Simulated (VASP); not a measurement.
Runs of VASP 6.6.1 on CrF2. Symmetry: P-3m1, No. 164, trigonal system. The conventional cell has a = 3.036 Å, b = 3.036 Å, c = 4.898 Å, α = 90.00°, β = 90.00°, γ = 120.00°. Cr (site symmetry -3m) has 6 F at 2.14 Å as nearest neighbours. F (site symmetry 3m) has 3 Cr at 2.14 Å as nearest neighbours. Measurements of this composition are mostly on another form, of space group No. 14.

```csv
level,potentials or basis,pressure (GPa),moment (μB),largest force (eV/Å)
PW91,"VASP PAW PBE potentials, release 64 (Cr_pv, F)",-,4.00,-
revPBE,"VASP PAW PBE potentials, release 64 (Cr_pv, F)",-,4.00,-
BLYP,"VASP PAW PBE potentials, release 64 (Cr_pv, F)",-,4.00,-
r2SCAN,"VASP PAW PBE potentials, release 64 (Cr_pv, F)",-2.1,4.00,1.30
LDA,"VASP PAW LDA potentials, release 64 (Cr_pv, F)",-,4.00,-
RPBE,"VASP PAW PBE potentials, release 64 (Cr_pv, F)",-,4.00,-
PBE,"VASP PAW PBE potentials, release 64 (Cr_pv, F)",-,4.00,-
AM05,"VASP PAW PBE potentials, release 64 (Cr_pv, F)",-,4.00,-
TPSS,"VASP PAW PBE potentials, release 64 (Cr_pv, F)",-0.8,4.00,(b)
PBEsol,"VASP PAW PBE potentials, release 64 (Cr_pv, F)",-,4.00,-
SCAN,"VASP PAW PBE potentials, release 64 (Cr_pv, F)",(a),4.00,1.36
```

Alike in all rows: task band structure; spin collinear, ferromagnetic start; cell as given; k mesh 7 × 7 × 5; cutoff (eV) 520; smearing fermi-dirac 0.05 eV.

Q: Estimate the missing entries.

A: (a) -2.4; (b) 1.15.

Caveats: a cell with one magnetic atom can't hold antiferromagnetic order, which such compounds often take; the PAW data sets were made with another functional, which shifts forces and pressure a little (some runs).

Timing: 11 timed runs behind this (inputs of 3 atoms) took 80 s to 5.9 min of wall time each (median 1.8 min), on one MPI rank of Intel Xeon 6975P-C (Granite Rapids). For example: LDA band structure, 80 s; revPBE band structure, 92 s; PW91 band structure, 98 s; BLYP band structure, 1.8 min; r2SCAN band structure, 5.2 min; TPSS band structure, 5.9 min. Launch command: `mpirun -np 1 vasp_std > vasp.out`. The times give a sense of scale, and aren't a controlled comparison. The hosts were shared with other jobs.
